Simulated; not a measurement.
## Mg on Au(110): change of the work function

Wanted: Δφ(θ) for Mg/Au(110), starting from the hollow site.

Program: an electronic-structure code. Level of theory: plane-wave DFT, PBE-D3(BJ), built-in PAW, in the first sound run; inputs show where later runs differ. Results are calculated unless marked as measured.

This is a report of a sequence of runs, with most program output left out.

**1. Set-up**

The cell holds 5 atoms: 5 Au. Its edges and angles: a = 4.080 Å, b = 2.885 Å, c = 23.770 Å, α = 90.0°, β = 90.0°, γ = 90.0°. Vacuum lies along c.

**2. The clean slab**

The bare slab comes first, as the zero from which every change is counted. The two lowest layers are held at bulk places and the upper ones relax. The dipole correction removes the false field that a one-sided slab makes across the periodic vacuum, so each face gets a flat vacuum level of its own.

Contents of input.yaml:

```yaml
crystal:
  lattice:
    - [4.08, 0.0, 0.0]
    - [0.0, 2.8849956672, 0.0]
    - [0.0, 0.0, 23.7699913345]
  atoms:
    - { symbol: Au, position: [0.0, 0.0, 0.3786286614] }
    - { symbol: Au, position: [0.5, 0.5, 0.4393143307] }
    - { symbol: Au, position: [0.0, 0.0, 0.5] }
    - { symbol: Au, position: [0.5, 0.5, 0.5606856693] }
    - { symbol: Au, position: [0.0, 0.0, 0.6213713386] }
kpoints:
  mp_grid: { grid: [7, 10, 1] }
hamiltonian:
  xc: pbe
  dispersion: d3bj
scf:
  occupations: { method: fermi_dirac, width: 0.1 }
  convergence: { dr2_threshold: 1.0e-08 }
efield:
  axis: 3
  dipole_correction: true
  ramp_position: 0.97
  ramp_width: 0.06
relax:
  f_tol: 0.02
  max_steps: 60
  constraints: [{ sites: [0, 1] }]
output:
  write_potential: true
  write_density: true
  volumetric_format: npy
```

Run with:

```console
$ dft run input.yaml --threads 4 --pin off --max-ram 12288MiB --backend cpu --events-out ev --progress --plain --runs-dir out
```

The job ended after 31 s (4 threads of Intel Xeon Platinum 8259CL at 2.50GHz (Skylake/Cascade Lake), shared host; peak memory 0.81 GiB).

Step by step:

| step | energy less that of the first step (eV) | largest force component (eV/Å) |
| --- | --- | --- |
| 1 | 0.0000 | 0.5948 |
| 2 | -0.0371 | 0.1399 |
| 3 | -0.0397 | 0.0076 |

The run keeps the 4 symmetry operations that it works with, so distortions that break them were not tested.

The atoms that moved most (Å):

```
atom     dx     dy     dz  length
 Au4  0.000  0.000  0.151   0.151
 Au5  0.000  0.000  0.059   0.059
 Au3  0.000  0.000  0.047   0.047
```

The relaxed structure:

```xyz
5
Lattice="4.0800 0.0000 0.0000 0.0000 2.8850 0.0000 0.0000 0.0000 23.7700" Properties=species:S:1:pos:R:3
Au    0.0000    0.0000    9.0000
Au    2.0400    1.4425   10.4425
Au    0.0000    0.0000   11.9317
Au    2.0400    1.4425   13.4787
Au    0.0000    0.0000   14.8293
```

Numbers from this step:

```yaml
energy_at_zero_smearing: -65747.5123 eV
work_function_upper_face: 4.993 eV
dipole_along_the_normal: 6.85e-4 e·Å
```

Running mean over 1.442 Å of the planar mean; the ramp of the sawtooth is left out. The electron's electrostatic potential energy less the Fermi level by z:

```csv
z (Å),electron's electrostatic potential energy less the Fermi level (eV)
3.0,5.00
3.5,5.00
4.0,5.00
4.5,5.00
5.0,5.00
5.5,5.00
6.0,4.99
6.5,4.94
7.0,4.73
7.5,3.81
8.0,0.726
8.5,-3.70
9.0,-7.01
9.5,-8.09
10.0,-8.33
10.5,-8.31
11.0,-8.19
11.5,-8.18
12.0,-8.06
12.5,-7.74
13.0,-7.84
13.5,-8.61
14.0,-9.07
14.5,-8.63
15.0,-6.45
15.5,-2.26
16.0,2.02
16.5,4.30
17.0,4.82
17.5,4.95
18.0,4.98
18.5,4.99
19.0,4.99
19.5,4.99
20.0,4.99
20.5,4.99
```

The relaxation took 3 steps and lowered the energy by 0.040 eV; the largest force on the free atoms ends at 0.0076 eV/Å.

The work function of the upper face is 4.99 eV.

**3. Adsorbate added, k-mesh 4×5×1, coverage 0.25 ML**

System of this step: Mg/Au(110). The cell holds 21 atoms: 20 Au and 1 Mg. Its edges and angles: a = 8.160 Å, b = 5.770 Å, c = 25.318 Å, α = 90.0°, β = 90.0°, γ = 90.0°. Vacuum lies along c.

The clean slab as it ended is repeated in the plane and the adsorbate is set on one face; the cell's size fixes the coverage, and the k-mesh shrinks with it to keep the sampling density about even. Adsorbate and upper layers relax, since the dipole depends on the height.

Contents of input.yaml:

```yaml
crystal:
  lattice:
    - [8.16, 0.0, 0.0]
    - [0.0, 5.7699913344, 0.0]
    - [0.0, 0.0, 25.3182457616]
  atoms:
    - { symbol: Au, position: [0.0, 0.0, 0.3554748652] }
    - { symbol: Au, position: [0.25, 0.25, 0.4124495011] }
    - { symbol: Au, position: [0.0, 0.0, 0.4712673519] }
    - { symbol: Au, position: [0.25, 0.25, 0.5323724062] }
    - { symbol: Au, position: [0.0, 0.0, 0.5857157661] }
    - { symbol: Au, position: [0.0, 0.5, 0.3554748652] }
    - { symbol: Au, position: [0.25, 0.75, 0.4124495011] }
    - { symbol: Au, position: [0.0, 0.5, 0.4712673519] }
    - { symbol: Au, position: [0.25, 0.75, 0.5323724062] }
    - { symbol: Au, position: [0.0, 0.5, 0.5857157661] }
    - { symbol: Au, position: [0.5, 0.0, 0.3554748652] }
    - { symbol: Au, position: [0.75, 0.25, 0.4124495011] }
    - { symbol: Au, position: [0.5, 0.0, 0.4712673519] }
    - { symbol: Au, position: [0.75, 0.25, 0.5323724062] }
    - { symbol: Au, position: [0.5, 0.0, 0.5857157661] }
    - { symbol: Au, position: [0.5, 0.5, 0.3554748652] }
    - { symbol: Au, position: [0.75, 0.75, 0.4124495011] }
    - { symbol: Au, position: [0.5, 0.5, 0.4712673519] }
    - { symbol: Au, position: [0.75, 0.75, 0.5323724062] }
    - { symbol: Au, position: [0.5, 0.5, 0.5857157661] }
    - { symbol: Mg, position: [0.25, 0.25, 0.6445251348] }
kpoints:
  mp_grid: { grid: [4, 5, 1] }
hamiltonian:
  xc: pbe
  dispersion: d3bj
scf:
  occupations: { method: fermi_dirac, width: 0.1 }
  convergence: { dr2_threshold: 1.0e-08 }
efield:
  axis: 3
  dipole_correction: true
  ramp_position: 0.97
  ramp_width: 0.06
relax:
  f_tol: 0.02
  max_steps: 60
  constraints: [{ sites: [0, 1, 5, 6, 10, 11, 15, 16] }]
output:
  bader: true
  dos: { projected: true, e_range: [-8, 4] }
  write_potential: true
  write_density: true
  volumetric_format: npy
  elf: true
```

Run time: 9.1 min. Hardware: 4 threads; peak memory 6.3 GiB.

The steps of the relaxation:

| step | energy less that of the first step (eV) | largest force component (eV/Å) |
| --- | --- | --- |
| 1 | 0.0000 | 0.9372 |
| 2 | -0.2385 | 0.4008 |
| 3 | -0.2637 | 0.2627 |
| 4 | -0.2717 | 0.0340 |
| 5 | -0.2724 | 0.0087 |

Forces are held to the 4 operations that the run works with; a distortion that breaks them can't arise in this run.

The atoms that moved most (Å):

```csv
atom,dx,dy,dz,length
Mg21,0.000,0.000,-0.317,0.317
Au4,0.000,0.000,-0.175,0.175
Au20,0.003,-0.004,0.090,0.090
Au15,0.003,0.004,0.090,0.090
Au5,-0.003,0.004,0.090,0.090
Au10,-0.003,-0.004,0.090,0.090
Au19,0.000,0.000,0.048,0.048
Au18,0.027,0.016,0.016,0.035
```

Final coordinates:

```xyz
21
Lattice="8.1600 0.0000 0.0000 0.0000 5.7700 0.0000 0.0000 0.0000 25.3182" Properties=species:S:1:pos:R:3
Au    0.0000    0.0000    9.0000
Au    2.0400    1.4425   10.4425
Au   -0.0266   -0.0155   11.9481
Au    2.0400    1.4425   13.3040
Au   -0.0025    0.0043   14.9193
Au    0.0000    2.8850    9.0000
Au    2.0400    4.3275   10.4425
Au   -0.0266    2.9005   11.9481
Au    2.0400    4.3275   13.4912
Au   -0.0025    2.8806   14.9193
Au    4.0800    0.0000    9.0000
Au    6.1200    1.4425   10.4425
Au    4.1066   -0.0155   11.9481
Au    6.1200    1.4425   13.4879
Au    4.0825    0.0043   14.9193
Au    4.0800    2.8850    9.0000
Au    6.1200    4.3275   10.4425
Au    4.1066    2.9005   11.9481
Au    6.1200    4.3275   13.5267
Au    4.0825    2.8806   14.9193
Mg    2.0400    1.4425   16.0017
```

Numbers from this step:

```
energy at zero smearing        : -264915.1508 eV
work function, upper face      : 3.931 eV
work function, lower face      : 4.902 eV
dipole along the normal        : 0.2528 e·Å
step between the vacuum levels : -0.9715 eV
```

Running mean over 1.442 Å of the planar mean; the ramp of the sawtooth is left out. The electron's electrostatic potential energy less the Fermi level by z:

```csv
z (Å),electron's electrostatic potential energy less the Fermi level (eV)
4,4.90
5,4.90
6,4.88
7,4.63
8,0.632
9,-7.12
10,-8.39
11,-8.13
12,-8.31
13,-8.16
14,-8.37
15,-7.63
16,-1.06
17,3.15
18,3.85
19,3.92
20,3.93
21,3.93
22,3.93
```

The density of states has structure finer than the step of the table below, so its rows give means over 0.5 eV, whole bins alone (the curve runs from -8 to 1.98 eV). Peaks (eV: height): -4.93: 66.8, -4.12: 79.3, -3.94: 75.5, -3.16: 66.4, -2.71: 64.6, -2.47: 71.8, -2.29: 75.8.

The density of states by energy, zero at the Fermi level; means over each step:

```
energy (eV)  density of states (states/eV a cell)
       -7.5                                  2.43
       -7.0                                  8.23
       -6.5                                  18.3
       -6.0                                  29.2
       -5.5                                  30.0
       -5.0                                  39.6
       -4.5                                  43.6
       -4.0                                  50.6
       -3.5                                  41.7
       -3.0                                  48.5
       -2.5                                  52.7
       -2.0                                  47.6
       -1.5                                  11.8
       -1.0                                  4.77
       -0.5                                  5.64
        0.0                                  8.98
        0.5                                  7.30
        1.0                                  6.32
        1.5                                  7.14
```

Projected DOS per atom over height of the atomic layer and energy from the Fermi level. Layers: Au4 Au4 Au4 Au4 Au4 Mg from below.

Ten even steps from '_' (0.02 states/eV) to '@' (3.77 states/eV), each cell a mean:
```
____________
____________
____________
____________
______..____
____________
____________
......__..__
##++++--::__
@@++++****__
##++==**##__
%%==++==%%__
**======##__
##**##++%%__
==**++++++__
--**==**++__
::====++::__
..==**++::__
__--==--..__
__......____
____________
____________
```
Columns: height of the atomic layer (Å) from 9 to 16.0 (not evenly spaced); rows upwards: energy from the Fermi level (eV) from -7.96 to 1.95.

Electrostatic potential energy in the ca plane at fractional y = 0.250, with atoms of Au and Mg within 0.2 Å of it. With pseudopotentials it is smooth inside the atoms' cores, unlike the true potential.

Values in eV, 12 rows by 16 columns, each cell a mean:
```
  7   4   5   5   4   5   5   4   6   7   7   7   7   7   7   7
  7   6  -5 -12   4  -3 -13   4   7   8   7   7   7   7   7   7
  8   6 -28 -42   0 -25 -43   0   8   8   8   7   7   7   7   7
  8   6 -23 -37   1 -20 -38   1   8   8   8   7   7   7   7   7
  7   6   1  -3   4   1  -3   5   7   8   7   7   7   7   7   7
  7   4   5   6   3   5   6   4   6   7   7   7   7   7   7   7
  7   4   5   5   4   5   5   4   4   6   6   7   7   7   7   7
  7   6  -5 -12   4  -8 -10   3  -5  -1   5   6   7   7   7   7
  8   6 -28 -42  -1 -34 -38  -2 -37 -18   4   6   7   7   7   7
  8   6 -23 -37   0 -29 -33   0 -29 -13   4   6   7   7   7   7
  7   6   1  -3   4  -1  -1   4   0   2   5   7   7   7   7   7
  7   4   5   6   3   5   6   3   5   6   7   7   7   7   7   7
```
Columns run along c (16.0 Å, from fractional 0.29 to 0.93 of the cell; values clipped at the 3rd and 97th percentile), rows up along a (8.2 Å). Atoms in or near the plane, at fractional coordinates: Au at (0.41, 0.25), Au at (0.53, 0.25), Au at (0.41, 0.75), Au at (0.53, 0.75), Mg at (0.63, 0.25).

Valence density in the ca plane at fractional y = 0.250, with atoms of Au and Mg within 0.2 Å of it. It is the smooth field of the valence electrons, not physical close to the nuclei.

Ten steps, logarithmic in the rise over the least value, from '0' (0 e/Å³) to '9' (19 e/Å³), each cell a mean:
```
00111111011111110111111100000000000000000000
00011111111111111111111000000000000000000000
00001123332111123322110000000000000000000000
00000135664211246653100000000000000000000000
00000257886311368874200000000000000000000000
00000258986311478975200000000000000000000000
00000146775211367764100000000000000000000000
00001124543111234532100000000000000000000000
00011112221111112211110000000000000000000000
00011111111111111111111000000000000000000000
00111111001111110011111100000000000000000000
00111111011111110011111100000000000000000000
00011111111111111111111100000000000000000000
00001122332111233321111110000000000000000000
00000135664212356642111442000000000000000000
00000257886322578863115996100000000000000000
00000258986322589863115996100000000000000000
00000146775212478752113774000000000000000000
00001124543111245431111221000000000000000000
00011112221111122211111100000000000000000000
00011111111111111111111100000000000000000000
00111111001111110011121100000000000000000000
```
Columns run along c (16.0 Å, from fractional 0.29 to 0.93 of the cell), rows up along a (8.2 Å). Atoms in or near the plane, at fractional coordinates: Au at (0.41, 0.25), Au at (0.53, 0.25), Au at (0.41, 0.75), Au at (0.53, 0.75), Mg at (0.63, 0.25).

ELF in the ca plane at fractional y = 0.250, with atoms of Au and Mg within 0.2 Å of it. It is the smooth field of the valence electrons, not physical close to the nuclei.

Values, 12 rows by 16 columns, each cell a mean:
```
0.13 0.22 0.18 0.15 0.19 0.17 0.16 0.22 0.22 0.14 0.05 0.01 0.00 0.00 0.00 0.00
0.08 0.18 0.29 0.35 0.19 0.27 0.36 0.21 0.14 0.06 0.01 0.00 0.00 0.00 0.00 0.00
0.03 0.16 0.48 0.60 0.24 0.45 0.61 0.27 0.07 0.01 0.00 0.00 0.00 0.00 0.00 0.00
0.04 0.16 0.43 0.54 0.22 0.41 0.55 0.25 0.08 0.02 0.00 0.00 0.00 0.00 0.00 0.00
0.10 0.19 0.24 0.27 0.19 0.23 0.28 0.21 0.16 0.07 0.02 0.00 0.00 0.00 0.00 0.00
0.14 0.22 0.17 0.13 0.20 0.16 0.13 0.22 0.24 0.17 0.07 0.01 0.00 0.00 0.00 0.00
0.13 0.22 0.18 0.15 0.19 0.17 0.14 0.24 0.33 0.35 0.18 0.04 0.00 0.00 0.00 0.00
0.08 0.18 0.29 0.35 0.20 0.31 0.32 0.25 0.18 0.20 0.33 0.09 0.01 0.00 0.00 0.00
0.03 0.16 0.48 0.60 0.25 0.52 0.56 0.22 0.31 0.20 0.33 0.13 0.01 0.00 0.00 0.00
0.04 0.16 0.43 0.54 0.23 0.47 0.51 0.22 0.27 0.17 0.34 0.12 0.01 0.00 0.00 0.00
0.10 0.19 0.24 0.27 0.19 0.25 0.25 0.25 0.24 0.28 0.30 0.07 0.01 0.00 0.00 0.00
0.14 0.22 0.17 0.13 0.19 0.16 0.13 0.23 0.30 0.30 0.14 0.03 0.00 0.00 0.00 0.00
```
Columns run along c (16.0 Å, from fractional 0.29 to 0.93 of the cell), rows up along a (8.2 Å). Atoms in or near the plane, at fractional coordinates: Au at (0.41, 0.25), Au at (0.53, 0.25), Au at (0.41, 0.75), Au at (0.53, 0.75), Mg at (0.63, 0.25).

The relaxation took 5 steps and lowered the energy by 0.27 eV; the largest force on the free atoms ends at 0.0087 eV/Å.

By hand: a sheet of dipoles makes a step −p/(ε₀A) in the electron's potential. With e/ε₀ = 180.95 V·Å, p = 0.2528 e·Å and A = 47.08 Å², that is −180.95 × (0.2528) / 47.08 = -0.971 eV, and the two vacuum levels of the run differ by -0.971 eV.

The covered face has 3.93 eV, -1.06 eV against the clean one; the bare back face has moved by -0.10 eV, a measure of how thin the slab is.

**4. The covered slab, k-mesh 4×5×1, coverage 0.5 ML**

System of this step: Mg/Au(110). The cell holds 22 atoms: 20 Au and 2 Mg. Its edges and angles: a = 8.160 Å, b = 5.770 Å, c = 25.318 Å, α = 90.0°, β = 90.0°, γ = 90.0°. Vacuum lies along c.

Another coverage, to see how the dipoles act on each other as their distance changes.

input.yaml: that of step 3 with these lines changed.

```diff
@@ -27,2 +27,3 @@
     - { symbol: Mg, position: [0.25, 0.25, 0.6445251348] }
+    - { symbol: Mg, position: [0.75, 0.75, 0.6445251348] }
 kpoints:
@@ -50,2 +51 @@
   volumetric_format: npy
-  elf: true
```

The job ended after 5.7 min (4 threads; peak memory 6.4 GiB; 22 min of CPU time).

Step by step:

```csv
step,energy less that of the first step (eV),largest force component (eV/Å)
1,0.0000,0.9069
2,-0.5849,0.2422
3,-0.5989,0.1049
4,-0.6019,0.0088
```

Forces are held to the 8 operations that the run works with; a distortion that breaks them can't arise in this run.

The atoms that moved most (Å):

```csv
atom,dx,dy,dz,length
Mg22,0.000,0.000,-0.211,0.211
Mg21,0.000,0.000,-0.211,0.211
Au20,0.000,0.000,0.202,0.202
Au5,0.000,0.000,0.202,0.202
Au10,0.000,0.000,0.202,0.202
Au15,0.000,0.000,0.202,0.202
Au4,0.000,0.000,-0.088,0.088
Au19,0.000,0.000,-0.088,0.088
```

Final coordinates:

```xyz
22
Lattice="8.1600 0.0000 0.0000 0.0000 5.7700 0.0000 0.0000 0.0000 25.3182" Properties=species:S:1:pos:R:3
Au    0.0000    0.0000    9.0000
Au    2.0400    1.4425   10.4425
Au    0.0000    0.0000   11.9746
Au    2.0400    1.4425   13.3909
Au    0.0000    0.0000   15.0310
Au    0.0000    2.8850    9.0000
Au    2.0400    4.3275   10.4425
Au    0.0000    2.8850   11.9746
Au    2.0400    4.3275   13.4813
Au    0.0000    2.8850   15.0310
Au    4.0800    0.0000    9.0000
Au    6.1200    1.4425   10.4425
Au    4.0800    0.0000   11.9746
Au    6.1200    1.4425   13.4813
Au    4.0800    0.0000   15.0310
Au    4.0800    2.8850    9.0000
Au    6.1200    4.3275   10.4425
Au    4.0800    2.8850   11.9746
Au    6.1200    4.3275   13.3909
Au    4.0800    2.8850   15.0310
Mg    2.0400    1.4425   16.1072
Mg    6.1200    4.3275   16.1072
```

Numbers from this step:

| Quantity | Value |
| --- | --- |
| energy at zero smearing | -266840.4437 eV |
| work function, upper face | 3.436 eV |
| work function, lower face | 5.035 eV |
| dipole along the normal | 0.4160 e·Å |
| step between the vacuum levels | -1.599 eV |

The density of states has structure finer than the step of the table below, so its rows give means over 0.25 eV, whole bins alone (the curve runs from -8 to 1.98 eV). Peaks (eV: height): -4.840: 83.5, -4.570: 98.5, -4.150: 80.5, -4.030: 98.3, -3.700: 64.0, -2.860: 68.1, -2.140: 90.2.

Table of density of states by energy, zero at the Fermi level; means over each step:

energy (eV), density of states (states/eV a cell) and a bar:
```
    -7.75        1.9 
    -7.50        2.3 
    -7.25        4.3 #
    -7.00        6.0 ##
    -6.75        8.3 ###
    -6.50       14.3 ######
    -6.25       26.7 ###########
    -6.00       31.4 #############
    -5.75       31.0 #############
    -5.50       31.7 #############
    -5.25       30.9 #############
    -5.00       35.3 ###############
    -4.75       46.0 ####################
    -4.50       47.6 #####################
    -4.25       48.6 #####################
    -4.00       68.6 ##############################
    -3.75       46.1 ####################
    -3.50       44.2 ###################
    -3.25       41.7 ##################
    -3.00       49.1 #####################
    -2.75       51.3 ######################
    -2.50       43.6 ###################
    -2.25       56.3 ########################
    -2.00       45.4 ####################
    -1.75       28.5 ############
    -1.50       12.7 #####
    -1.25        2.9 
    -1.00        9.3 ###
    -0.75        5.9 ##
    -0.50        3.7 #
    -0.25        9.8 ####
     0.00        9.2 ###
     0.25        8.3 ###
     0.50        5.8 ##
     0.75        7.9 ###
     1.00        5.5 ##
     1.25        6.4 ##
     1.50        9.9 ####
     1.75        6.3 ##
```

Projected DOS per atom over height of the atomic layer and energy from the Fermi level. Layers: Au4 Au4 Au4 Au4 Au4 Mg2 from below.

Ten even steps from '_' (0.02 states/eV) to '@' (3.85 states/eV), each cell a mean:
```
__________..
____________
____________
____________
______..____
____________
..__________
....________
%%**==::..__
@@++****==__
##++==##**__
##======##__
**======%%__
****##++@@__
==##++++##__
--++--++++__
::++==++--__
..--++++::__
__::----..__
__......____
____________
____________
```
Columns: height of the atomic layer (Å) from 9 to 16.1 (not evenly spaced); rows upwards: energy from the Fermi level (eV) from -7.96 to 1.95.

The relaxation took 4 steps and lowered the energy by 0.60 eV; the largest force on the free atoms ends at 0.0088 eV/Å.

The covered face has 3.44 eV, -1.56 eV against the clean one; the bare back face has moved by +0.03 eV, a measure of how thin the slab is.

[end of part 1 of 2]

[Logs are printed without paths, hosts, clocks, repeated set-up lines and the standing remarks that a program may print on its own settings, such as how far it seeks lower states.]

[Hosts, paths, dates, database ids (printed as entryN), source tags and the programs' standing remarks are cut or masked in the printed files.]

[Maps of the electrostatic potential energy from the program leave out the sawtooth potential of an applied field or a dipole correction, so their vacuum need not be flat; planar profiles and work functions include it.]

[The density of states shown here was stored with 400 of the rows of the run's finer table, so its peaks can read low, often by over a quarter, or be missed, and its means over a window can be off by a tenth or more.]
